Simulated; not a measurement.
This MgZn3Te4 structure is the end of a relaxation. The cell was found from a structure generator's guess, not taken from experiment.

The calculation used DFT PBE, scalar-relativistic, plane waves, PAW. Cutoff 420 eV, Γ-centred mesh, Gaussian smearing, no spin polarisation.

```
Mg Zn Te
1.0
     4.42348    0.00000    0.00000
     0.00000    4.42348    0.00000
     0.00000    0.00000   12.56381
Mg Zn Te
1 3 4
Direct
  0.50000 0.50000 0.00000
  0.00000 0.00000 0.74242
  0.50000 0.50000 0.50000
  0.00000 0.00000 0.25758
  0.50000 0.00000 0.37888
  0.00000 0.50000 0.13616
  0.50000 0.00000 0.86384
  0.00000 0.50000 0.62112
```

Energies over the elements count from the elements' standard structures at the same level, with no fitted energy shifts.

Task: Find its symmetry and describe it.

Result: P-4m2 (No. 115), with Mg and Zn ordered on zinc blende sites. Conventional cell: a = 4.423 Å, c = 12.564 Å. Around Mg lie 4 Te at 2.80 Å; Zn on a site of symmetry 2mm is surrounded by 4 Te at 2.69 Å; Zn on a site of symmetry -4m2 is surrounded by 4 Te at 2.68 Å; around Te on its first site lie 4 Zn at 2.68–2.69 Å; 1 more site not described.

Task: What is its formation energy per atom?

Result: −0.561 eV/atom. Whether it is stable depends on the other phases of the system, which aren't compared here.

Task: Is it a metal?

Result: No, the gap on the 6×6×4 mesh is 1.28 eV.

The last run used a 6×6×4 mesh (in the run's order of axes) for its 8-atom cell and Gaussian smearing of 0.02 eV. These runs have no spin–orbit coupling, which can matter for Te. Kohn–Sham gaps at this level usually fall short of measured ones. The missing spin–orbit coupling can work the other way here. The reference form of Te is held partly by dispersion forces, which this level lacks. A later test with randomly moved atoms came back to the same energy, though modes that don't fit the test's cell weren't probed.

Wall times with 8 atoms in the input, where recorded: PBE single point, 3.1 s; PBE cell relaxation, 19 s. They ran on 4 threads of Intel Xeon 6975P-C (Granite Rapids). Launch command: `dft run input.yaml --threads 4 --pin off --max-ram 8192MiB --backend cpu --events-out ev --progress --plain --runs-dir out`. The times give a sense of scale, and aren't a controlled comparison. The hosts were shared with other jobs. The program was a development build.
